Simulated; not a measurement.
**What DFT gives for CdI$_{2}$**

```yaml
crystal:
  lattice:
    - [4.26803, 0.00000, 0.00000]
    - [-2.13401, 3.69622, 0.00000]
    - [0.00000, 0.00000, 6.99709]
  atoms:
    - { symbol: Cd, position: [0.00000, 0.00000, 0.00000] }
    - { symbol: I, position: [0.33333, 0.66667, 0.25000] }
    - { symbol: I, position: [0.66667, 0.33333, 0.75000] }
```

Level: r2SCAN, no spin polarisation; 500 eV; 7×7×4 Γ-centred mesh; cold occupations (width 0.1167 eV); the program, fixed geometry.

Metal or insulator? Give the gap.

The gap is 2.74 eV, indirect (the least direct gap found is 3.07 eV).

What is the formation energy?

-0.72 eV an atom against the elements' usual phases (free molecules for gases, crystals otherwise, with no correction for O₂ or N₂), so it is bound against them; other compounds may still compete. Relaxing would lower it.

Describe some of the short contacts.

Cd–I at 3.02 Å: least valence density 0.23 e/Å³ and ELF 0.20 there. These are pseudo-fields; inside the PAW spheres they differ from the all-electron ones.

Where is the largest force?

The largest is on I2 (and as large on other atoms): 0.18 eV/Å, components (0.00, 0.00, -0.18). It makes 55° with the line to a nearest neighbour, Cd1 at 3.02 Å.

What is the character of the valence top and the conduction bottom?

Within 0.7 eV of the edges, the states project mainly on I p (97 %) below the gap and on Cd s (55 %) and I p (35 %) above it.

Origin: a known structure type with other elements, at an estimated volume, so it need not be a known compound. Caveats: no spin-orbit coupling, which can shift this gap by tenths of an eV.

Run time: the run behind this (3 atoms in its input) took 32 s of wall time on one thread (processor not recorded). The program was a development build.
